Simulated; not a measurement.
Method: DFT PBE, scalar-relativistic, plane waves, PAW. All cells share a 420 eV cutoff and Γ-centred k meshes spaced about 0.3 Å⁻¹ or finer (0.25 for metals, 2π included). No spin polarisation.

These are static total energies at zero pressure.

Two relaxed structures of Zn6O:

A.

```xyz
7
Lattice="2.6223 1.5140 4.2240 -2.6223 1.5140 4.2240 0.0000 -3.0279 4.2240" Properties=species:S:1:pos:R:3 pbc="T T T"
Zn    0.0000    0.0000   10.7023
Zn    0.0000    0.0000    1.9696
Zn    0.0000    1.5140    4.2240
Zn   -1.3111   -0.7570    4.2240
Zn    1.3111   -0.7570    4.2240
Zn    0.0000    0.0000    6.3359
O     0.0000    0.0000    0.0000
```

B.

```xyz
7
Lattice="-3.4582 3.4582 2.4737 3.4582 -3.4582 2.4737 3.4582 3.4582 -2.4737" Properties=species:S:1:pos:R:3 pbc="T T T"
Zn    0.0000    3.4582    1.2368
Zn    3.4582    0.0000    1.2368
Zn    1.4181    1.4181    2.4737
Zn    2.0402    2.0402    0.0000
Zn   -1.4181    1.4181    2.4737
Zn    1.4181   -1.4181    2.4737
O     0.0000    0.0000    2.4737
```

Task: Which is lower in energy, and by how much?

Result: B is lower, by 54 meV/atom. A has space group R-3m (No. 166), 14.4 Å³/atom and no gap on its mesh; B has space group I4/mmm (No. 139), 16.9 Å³/atom and no gap. Counting Zn atoms around O (those within 1.25 times the shortest such distance or 1.15 times the sum of covalent radii, 1.27 where that leaves under three), A has O 2 and B has O 4. The lower one is the more open, so pressure narrows the difference. Both come from trial cells of a structure search, whose lowest cell (P3m1, 14.7 Å³/atom) lies 79 meV/atom below the lower of the two.

Trial moments fell under 0.15 μB along the way in R-3m and I4/mmm; another start might hold them. Cells relaxed within their symmetry can be saddle points. Some structure types and database cells were kept out of the candidates from the start, so a known form may be missing.

Wall time of the runs with 7 atoms in the input, where recorded: PBE single point (4 runs), 24 to 42 s each; PBE cell relaxation (3 runs), 69 s to 3.9 min each. They ran on one thread of Arm Neoverse V2. Launch command: `dft run input.yaml --threads 1 --pin off --max-ram 2560MiB --backend cpu --events-out ev --progress --plain --runs-dir out`. Each time covers all that its run computed. The hosts were shared, and the program was a development build.
